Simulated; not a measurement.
All numbers below come from an electronic-structure code, DFT PBE, scalar-relativistic, plane waves, PAW. All cells share a 420 eV cutoff and Γ-centred k meshes spaced at most about 0.3 Å⁻¹ (about 0.25 or finer for metals, 2π included). No spin polarisation in the final relaxations.

These are static total energies at zero pressure.

Two forms of SbTeS were relaxed alike.

A.

```
Sb Te S
1.0
     4.17462    0.00000    0.00000
     0.00000    4.17462    0.00000
     0.00000    0.00000    9.52175
Sb Te S
2 2 2
Cartesian
  2.0873 0.0000 4.7370
  0.0000 2.0873 4.7847
  2.0873 0.0000 1.8103
  0.0000 2.0873 7.7114
  2.0873 0.0000 7.7555
  0.0000 2.0873 1.7662
```

B.

```
Sb Te S
1.0
     3.94232    0.00000    0.00000
    -1.97116    3.41415    0.00000
     0.00000    0.00000    6.55027
Sb Te S
1 1 1
Direct
  0.66667 0.33333 0.31407
  0.00000 0.00000 0.60378
  0.33333 0.66667 0.08215
```

Question: Which would you expect to be lower, and how large is the difference?

Answer: B is lower, by 154 meV/atom. A has space group P4/nmm (No. 129), 27.7 Å³/atom and no gap on its mesh; B has space group P3m1 (No. 156), 29.4 Å³/atom and no gap. The shortest distance is 2.93 Å (Sb–Te) in A and 2.74 Å (Sb–S) in B. A holds Sb–Sb nets (shortest 2.95 Å); in B the shortest Sb–Sb distance is 3.94 Å. In A, Sb has 1 Te at 2.93 Å, 4 Sb at 2.95 Å and 1 S at 3.02 Å; Te is surrounded by 1 Sb at 2.93 Å, 4 S at 2.95 Å and 1 S at 3.58 Å; around S lie 4 Te at 2.95 Å and 1 Sb at 3.02 Å. In B, Sb has 3 S at 2.74 Å and 3 Te at 2.96 Å; around Te lie 3 Sb at 2.96 Å; S has 3 Sb at 2.74 Å. Both come from invented guesses.

No dispersion correction is applied, so the spacing and binding between layers, chains or molecules are poorly described (P4/nmm, P3m1), and this can change margins and order among such cells. These runs have no spin–orbit coupling, which can matter for Sb and Te. In P3m1 an odd number of electrons in the primitive cell allows no gap without spin; a larger cell or a magnetic state could open one. A magnetic state wasn't ruled out in cells without spin, among them P3m1. Cells relaxed within their symmetry can be saddle points.

Timing: of two of the runs behind this (PBE cell relaxation; inputs of 3 to 6 atoms), the shorter took 49 s of wall time and the longer 3 min, on one thread of Intel Xeon Platinum 8375C (Ice Lake). Launch command: `dft run input.yaml --threads 1 --pin off --max-ram 2560MiB --backend cpu --events-out ev --progress --plain --runs-dir out`. The hosts were shared, so the times are rough. The program was a development build.
